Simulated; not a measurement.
## EuI₂ (fluorite structure)

The computed numbers are results of PBE+U (U_eff = 6 eV on Eu 4f), scalar-relativistic (collinear spin) in a plane-wave PAW code at 420 eV, 6×6×6 k-mesh, Gaussian smearing of 0.05 eV; PAW files: the program's generated set soft_2.

```cif
data_structure
_symmetry_space_group_name_H-M 'Fm-3m'
_symmetry_Int_Tables_number 225
_cell_length_a 8.0132
_cell_length_b 8.0132
_cell_length_c 8.0132
_cell_angle_alpha 90.000
_cell_angle_beta 90.000
_cell_angle_gamma 90.000
_cell_volume 514.54
loop_
_atom_site_label
_atom_site_type_symbol
_atom_site_symmetry_multiplicity
_atom_site_Wyckoff_symbol
_atom_site_fract_x
_atom_site_fract_y
_atom_site_fract_z
_atom_site_occupancy
Eu1 Eu 4 a 0.00000 0.00000 0.00000 1
I1 I 8 c 0.25000 0.75000 0.75000 1
```

The start was a prototype's sites filled with these elements. The Crystallography Open Database lists the compound in space groups P21/c, Pnma, so this is a trial structure.

Magnetic state: ferromagnetic, site spin moments Eu 6.97 μB.

The cell above was scaled in volume, its shape and atoms being fixed by the lattice's symmetry. Energies are counted from the cell above.

The cell is relaxed to zero pressure at this level.

| V (Å³/atom) | ΔE (meV/atom) | P from the stress (GPa) |
| --- | --- | --- |
| 40.520 | 10.04 | 1.44 |
| 41.164 | 5.16 | 1.00 |
| 42.021 | 1.23 | 0.47 |
| 42.879 | 0.00 | 0.00 |
| 43.736 | 1.18 | -0.43 |
| 44.594 | 4.52 | -0.81 |
| 45.880 | 13.09 | -1.31 |
| 47.167 | 25.32 | -1.73 |

Q: Do the energies and the pressures agree? Compare −ΔE/ΔV between neighbouring points (1 meV/Å³ = 0.1602 GPa) with the mean of their pressures.

A: 
```tsv
interval (Å³/atom)	−ΔE/ΔV (GPa)	mean P (GPa)
40.52 to 41.16	1.2	1.2
41.16 to 42.02	0.7	0.7
42.02 to 42.88	0.2	0.2
42.88 to 43.74	-0.2	-0.2
43.74 to 44.59	-0.6	-0.6
44.59 to 45.88	-1.1	-1.1
45.88 to 47.17	-1.5	-1.5
```
They differ by 0.01 GPa at most.

Q: What do the two routes give for V0, B0 and B0′?

A: A third-order Birch–Murnaghan fit of the energies: V0 = 42.87 Å³/atom, B0 = 22 GPa, B0′ = 4.6. A polynomial of P in ln V, with B = −dP/d ln V at P = 0: V0 = 42.87 Å³/atom, B0 = 23 GPa, B0′ = 4.6.

B0·V0 = 22.5 GPa × 42.87 Å³ = 6.02 eV/atom sets the scale: near the minimum ΔE ≈ ½ B0 V0 x², with x = V/V0 − 1, and a pressure of 0.22 GPa squeezes the volume by about 1 %. At the ends of the curve: x = −5.5 % predicts 9.0 meV/atom and the run gives 10.0; x = +10.0 % predicts 30.2 meV/atom and the run gives 25.3. Compression costs more and expansion less than the parabola says, since the crystal stiffens as it shrinks; B0′ measures that.

These numbers lack spin–orbit coupling. The run wasn't fully tested for a lower electronic state. Site moments are of spin, integrated over atomic spheres.

Time and hardware: 8 of the runs behind this (inputs of 3 atoms) took 9 to 35 s of wall time each (median 11 s), on 2 threads of Arm Neoverse V1. Launch command: `dft run input.yaml --threads 2 --pin off --max-ram 2662MiB --backend cpu --events-out ev --progress --plain --runs-dir out`. The hosts were shared, and the program was a development build.
